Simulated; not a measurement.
The cell below belongs to a search over invented structures; it isn't taken from experiment.

Input and command of a plane-wave DFT calculation:

```yaml
crystal:
  lattice:
    - [4.49027164, 0.0, 0.0]
    - [0.0, 4.49027164, 0.0]
    - [0.0, 0.0, 4.54747698]
  atoms:
    - { symbol: Sm, position: [0.5, 0.0, 0.70557262] }
    - { symbol: Sm, position: [0.0, 0.5, 0.29442738] }
    - { symbol: Zn, position: [0.0, 0.0, 0.0] }
    - { symbol: Zn, position: [0.5, 0.5, 0.0] }
basis:
  ecutwfc: 690
kpoints:
  mp_grid: { grid: [4, 4, 4] }
hamiltonian:
  xc: pbe
  pseudopotentials:
    kind: paw
    paw: { Sm: "pseudopotentials/pbe/nc/lanthanide_3plus/Sm.nc.paw" }
scf:
  occupations: { method: gaussian, width: 0.2 }
  lower_state_search: "off"
output:
  forces: true
  stress: true
  eigenvalues: true
relax:
  adjacent_minimum: "off"
  f_tol: 0.08
  max_steps: 16
  cell: { stress_tol: 0.8 }
```

```bash
dft run input.yaml --threads 1 --pin off --max-ram 2816MiB --backend cpu --events-out ev --progress --plain --runs-dir out
```

Processor: Intel(R) Xeon(R) Processor @ 2.50GHz (Skylake/Cascade Lake), 1 thread, on a host shared with other jobs.

Question: How long does it run, and how much memory does it take?

Answer: About 3.3 min, peak memory 0.44 GiB. It solves 28 bands at 18 k points (after reduction by symmetry) with about 3875 plane waves (on the last cell), in 64 SCF iterations over 9 ionic steps.

With its 4f electrons in the core of a norm-conserving potential, the lanthanide is trivalent by construction, without f bands, f moments or other valences.
